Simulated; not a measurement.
## Notes on CaPtO₃

```
Ca Pt O
1.0
     3.19450    0.00000    0.00000
     1.59725   -5.00688    0.00000
     0.00000    0.00000   -7.41153
Ca Pt O
2 2 6
Direct
  0.74920 0.50160 0.75000
  0.25080 0.49840 0.25000
  0.00000 0.00000 0.00000
  0.00000 0.00000 0.50000
  0.07790 0.84420 0.75000
  0.92210 0.15580 0.25000
  0.36580 0.26840 0.55480
  0.63420 0.73160 0.05480
  0.63420 0.73160 0.44520
  0.36580 0.26840 0.94520
```

Single point with r2SCAN, no spin polarisation. Cutoff 500 eV, PAW datasets, 8×8×4 Γ-centred k mesh, tetrahedron filling.

- Electronic structure: The gap is 1.06 eV, indirect (the least direct gap found is 1.22 eV). A semilocal functional usually gives too small a gap.
- Stress: The pressure is -9.1 GPa (compression positive), so with the atoms held at these fractions the cell would first shrink; the forces are large, so a full relaxation may end otherwise. The principal stresses -13.8, -11.0, -2.7 GPa differ, so its shape would change too.
- Formation energy: -1.75 eV an atom against the elements' usual phases (free molecules for gases, crystals otherwise, with no correction for O₂ or N₂), so it is bound against them; other compounds may still compete. Relaxing would lower it.
- Contacts: Pt–O at 2.01 Å: least valence density 0.86 e/Å³ and ELF 0.26 there. Ca–O at 2.34 Å: least valence density 0.28 e/Å³ and ELF 0.09 there, a closed-shell (ionic or weak) contact. Both are smooth PAW fields, read partly inside the augmentation spheres.
- Forces: The largest is on O8 (and as large on other atoms): 1.55 eV/Å, components (0.00, -1.33, 0.80). It makes 50° with the line to a nearest neighbour, Pt3 at 2.13 Å.
- Band edges: Within 0.7 eV of the edges, the states project mainly on O p (57 %) and Pt d (39 %) below the gap and on Pt d (48 %) and O p (43 %) above it.
- Charges: Bader charges in e: Ca +1.60, Pt +1.49, O -1.03. In the mean Ca gives up most and O takes most.

Origin: a known structure type with other elements, at an estimated volume, so it need not be a known compound. Caveats: empty levels are not fully converged; no spin-orbit coupling, which can shift this gap by tenths of an eV; atoms or cell far from equilibrium; forces and stress under tetrahedra may miss the slope of the energy.

Timing: the run behind this (10 atoms in its input) took 2.1 min of wall time on one thread (processor not recorded). The program was a development build.
